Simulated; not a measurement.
**An O vacancy in monoclinic HfO2, 95 atoms, charge +1**

The calculation used an electronic-structure code, DFT, PBEsol, PAW, plane waves.

Command:

```sh
dft run in.yaml --threads 8 --pin off --max-ram 76000MiB --runs-dir r --events-out ev --progress --plain --backend cuda --devices 0,
```

The input less its lattice and atoms (starting moments on atoms near the defect: 1 μB in all):

```yaml
crystal:
  symmetry: { detect: false }
kpoints:
  mp_grid: { grid: [1, 1, 1], shift: [0.25, 0.25, 0.25] }
hamiltonian:
  xc: pbesol
total_charge: 1
magnetization:
  spin_polarized: true
scf:
  occupations: { method: fermi_dirac, width: 0.01 }
relax:
  f_tol: 0.03
  max_steps: 80
  escape_saddle: false
  adjacent_minimum: "off"
output:
  forces: true
  eigenvalues: true
  populations: true
  charged_corrections: { epsilon: 18 }
```

Start:

```xyz
95
Lattice="10.1920 0.0000 -0.0281 0.0000 10.3531 0.0000 -1.7307 0.0000 10.3983" Properties=species:S:1:pos:R:3 pbc="T T T"
Hf    1.2522    0.2657    1.0872
Hf    0.4018    0.2366    6.2505
Hf    1.2291    5.3781    1.0823
Hf    0.3676    5.3820    6.2841
Hf    6.2999    0.2381    1.0762
Hf    5.4989    0.2167    6.2844
Hf    6.2967    5.4055    1.0530
Hf    5.4439    5.3679    6.2861
Hf    3.4489    2.8298    1.5055
Hf    2.5898    2.8209    6.7175
Hf    3.4692    7.9985    1.4962
Hf    2.5367    7.9945    6.6852
Hf    8.5264    2.8226    1.5074
Hf    7.6372    2.7863    6.7110
Hf    8.5284    8.0136    1.4897
Hf    7.6141    7.9869    6.6893
Hf    2.9559    4.9376    4.1448
Hf    2.1431    4.9451    9.3129
Hf    2.9401   10.1511    4.1560
Hf    2.0851   10.1327    9.2801
Hf    8.1551    4.9347    4.0762
Hf    7.2460    4.9540    9.2846
Hf    8.0792   10.1123    4.1149
Hf    7.2256   10.1169    9.3148
Hf    0.8373    2.3514    3.7057
Hf   -0.0722    2.3452    8.8569
Hf    0.7778    7.5413    3.7159
Hf   -0.0848    7.5802    8.9042
Hf    5.8946    2.3563    3.6533
Hf    5.0546    2.3721    8.8723
Hf    5.8611    7.5742    3.6992
Hf    5.0419    7.5207    8.8460
O     0.0619    1.7434    1.7543
O    -0.7876    1.7471    6.9655
O     0.0639    6.9042    1.7290
O    -0.7996    6.9222    6.9524
O     5.1864    1.6901    1.7930
O     4.3130    1.7674    6.9482
O     5.1365    6.9372    1.7491
O     4.3254    6.9505    6.9316
O     4.6260    4.3086    0.8139
O     4.6002    9.5110    0.7893
O     3.6936    9.4887    5.9953
O     9.6974    4.2906    0.7661
O     8.8076    4.3004    5.9898
O     9.7107    9.5385    0.7792
O     8.8094    9.4880    5.9983
O     4.1848    3.4114    3.4154
O     3.3084    3.4295    8.6031
O     4.1534    8.5717    3.3951
O     3.2860    8.5888    8.6129
O     9.2197    3.4438    3.4115
O     8.3897    3.4182    8.6069
O     9.2868    8.6024    3.3751
O     8.3776    8.5917    8.5860
O    -0.3512    0.8251    4.3843
O    -1.2187    0.8656    9.5481
O    -0.3999    6.0331    4.3860
O    -1.2212    6.0262    9.5723
O     4.7179    0.8750    4.3569
O     3.8833    0.8455    9.5601
O     4.7226    6.0269    4.3610
O     3.8424    6.0025    9.5630
O     1.8441    3.9091    2.4912
O     0.9833    3.9204    7.6779
O     1.8458    9.0908    2.4706
O     0.9990    9.1156    7.7069
O     6.9615    3.9234    2.4769
O     6.1045    3.9481    7.6453
O     6.9623    9.1184    2.5017
O     6.0837    9.1064    7.6772
O     2.7744    1.3443    0.0957
O     1.9292    1.3273    5.3140
O     2.8281    6.5129    0.1224
O     1.9405    6.5204    5.2972
O     7.8975    1.3456    0.0825
O     7.0331    1.3376    5.3057
O     7.8957    6.5359    0.0601
O     7.0038    6.4877    5.2613
O     2.4063    1.2366    2.7044
O     1.4863    1.2306    7.8784
O     2.3296    6.4214    2.7091
O     1.5187    6.4177    7.8900
O     7.4888    1.2576    2.6535
O     6.5684    1.2294    7.9179
O     7.4265    6.4362    2.6841
O     6.6069    6.4224    7.8751
O     1.4481    3.8244    5.0709
O     0.5277    3.8609   10.2663
O     1.4382    9.0128    5.0500
O     0.5559    9.0143   10.2592
O     6.5343    3.8590    5.0633
O     5.6598    3.8201   10.3088
O     6.5503    9.0020    5.0730
O     5.6199    8.9932   10.2701
```

Steps:

```csv
step,energy less the first (eV),largest force component (eV/Å)
start,0.000,2.965
1,-1.612,1.546
2,-2.021,0.100
3,-2.029,0.064
4,-2.029,0.042
5,-2.030,0.006
```

End:

```xyz
95
Lattice="10.1920 0.0000 -0.0281 0.0000 10.3531 0.0000 -1.7307 0.0000 10.3983" Properties=species:S:1:pos:R:3 pbc="T T T"
Hf    1.2243    0.2137    1.0766
Hf    0.3497    0.2048    6.2660
Hf    1.2160    5.3987    1.0653
Hf    0.3674    5.4064    6.2869
Hf    6.3259    0.2290    1.0627
Hf    5.4575    0.2195    6.2546
Hf    6.3235    5.3889    1.0694
Hf    5.5487    5.4340    6.2769
Hf    3.4218    2.8008    1.5090
Hf    2.5079    2.7336    6.7407
Hf    3.4309    7.9870    1.5001
Hf    2.5633    7.9795    6.7081
Hf    8.5273    2.8000    1.4925
Hf    7.6654    2.8024    6.6861
Hf    8.5163    7.9845    1.4932
Hf    7.6687    8.0075    6.6992
Hf    2.9782    4.9976    4.0442
Hf    2.1266    4.9626    9.3070
Hf    2.9974   10.1162    4.1044
Hf    2.1358   10.1244    9.3103
Hf    8.1096    4.9388    4.0829
Hf    7.2241    4.9554    9.2973
Hf    8.0801   10.1310    4.0818
Hf    7.2155   10.1313    9.2942
Hf    0.8108    2.3532    3.6760
Hf   -0.0908    2.3695    8.8883
Hf    0.7836    7.5473    3.6738
Hf   -0.0707    7.5470    8.8793
Hf    5.8824    2.3652    3.6696
Hf    5.0339    2.3820    8.8490
Hf    5.8846    7.5317    3.6685
Hf    5.0216    7.5364    8.8711
O     0.0714    1.7415    1.7822
O    -0.7946    1.7404    6.9737
O     0.0563    6.9198    1.7706
O    -0.7959    6.9245    6.9657
O     5.1482    1.7388    1.7724
O     4.3044    1.8046    6.8991
O     5.1355    6.8808    1.7950
O     4.2589    6.8277    6.9835
O     4.6029    4.3003    0.7953
O     4.6059    9.4966    0.7985
O     3.7321    9.4977    6.0156
O     9.6828    4.3291    0.7945
O     8.8405    4.3209    5.9919
O     9.6803    9.5085    0.8006
O     8.8167    9.5163    5.9898
O     4.1507    3.4439    3.4498
O     3.3420    3.5185    8.5078
O     4.1556    8.5885    3.4149
O     3.3073    8.6165    8.5975
O     9.2822    3.4299    3.4020
O     8.3756    3.4241    8.5985
O     9.2463    8.5996    3.4026
O     8.3950    8.6185    8.5938
O    -0.3699    0.8371    4.3614
O    -1.2430    0.8424    9.5745
O    -0.3433    5.9953    4.3696
O    -1.2376    6.0193    9.5643
O     4.7298    0.8247    4.3489
O     3.8452    0.8837    9.5476
O     4.7117    5.9876    4.4269
O     3.8421    6.0454    9.5923
O     1.8512    3.9252    2.4847
O     0.9828    3.9205    7.6920
O     1.8632    9.0939    2.4860
O     1.0006    9.1082    7.6893
O     6.9684    3.9115    2.4791
O     6.0896    3.9397    7.6596
O     6.9404    9.0927    2.4772
O     6.0852    9.0990    7.6722
O     2.7930    1.3361    0.0924
O     1.9191    1.3073    5.2926
O     2.7922    6.5138    0.0940
O     1.9498    6.4961    5.2936
O     7.8899    1.3367    0.0780
O     7.0263    1.3374    5.2763
O     7.8869    6.5085    0.0832
O     7.0372    6.5143    5.2899
O     2.3671    1.2456    2.6992
O     1.5126    1.2680    7.8876
O     2.3560    6.4315    2.6803
O     1.4940    6.4322    7.8970
O     7.4560    1.2493    2.6773
O     6.5767    1.2572    7.8762
O     7.4545    6.4204    2.6914
O     6.6077    6.4427    7.8815
O     1.5899    3.8348    5.1362
O     0.5617    3.8400   10.2870
O     1.4258    8.9995    5.0916
O     0.5651    9.0183   10.2864
O     6.5230    3.8483    5.0808
O     5.6540    3.8369   10.2669
O     6.5182    9.0127    5.0775
O     5.6494    9.0167   10.2743
```

Self-consistency was reached.

Time: 18 s of wall time on one NVIDIA GB300 with 8 processor threads, on a host shared with other runs; peak host memory 2.5 GiB.

Q: How much energy did the relaxation gain, and which atom moved most?

A: 2.03 eV in 5 steps, from a start with small random displacements; atom 88 (O) moved 0.16 Å, the median atom 0.04 Å (drift of the whole cell removed).

The moment started at 1 μB and ended at 1.0 μB; no other spin state is shown. The one k point has no symmetry partners, which can distort the end along one axis.
